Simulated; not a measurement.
# Two states of CsFeF$_{3}$

```
Fe F Cs
1.0
     0.00000    4.12539    4.12539
     4.12539    0.00000    4.12539
     4.12539    4.12539    0.00000
Fe F Cs
2 6 2
Direct
  0.00000 0.00000 0.00000
  0.50000 0.50000 0.50000
  0.75000 0.25000 0.25000
  0.25000 0.75000 0.75000
  0.25000 0.75000 0.25000
  0.75000 0.25000 0.75000
  0.25000 0.25000 0.75000
  0.75000 0.75000 0.25000
  0.25000 0.25000 0.25000
  0.75000 0.75000 0.75000
```

Single point with PBE, with U_eff = 2.55 eV on Fe d (all-electron-ortho-atomic projectors). Cutoff 420 eV, PAW datasets, 5×5×5 Γ-centred k mesh, fermi-dirac filling (width 0.092 eV).

State A: Fe1 up, Fe2 up (collinear spin). State B: Fe1 up, Fe2 down (collinear spin).

Problem. Which state is lower, and how do they differ?

Solution. State B is lower by 11.4 meV an atom at zero smearing.

| state | free energy (meV/atom) | largest moment in a small sphere (μB) | net moment (μB/cell) | gap on mesh (eV) | pressure (GPa) | largest force (eV/Å) |
| --- | --- | --- | --- | --- | --- | --- |
| A | 11.4 | 3.44 | 8.00 | 2.19 | 13.5 | 0.47 |
| B | 0.0 | 3.40 | 0.00 | 2.51 | 13.0 | 0.34 |

Origin: a known structure type with other elements, at an estimated volume, so it need not be a known compound. Caveats: atoms or cell far from equilibrium; gaps of Fe, Co and Ni magnets come out low on these datasets; the state breaks the symmetry of the cell; an odd or shifted mesh can miss the band edges, so this level's true gap may be smaller.

Timing: two timed runs behind this (inputs of 10 atoms) took 2.6 min of wall time each, on 2 threads (processor not recorded). The program was a development build.
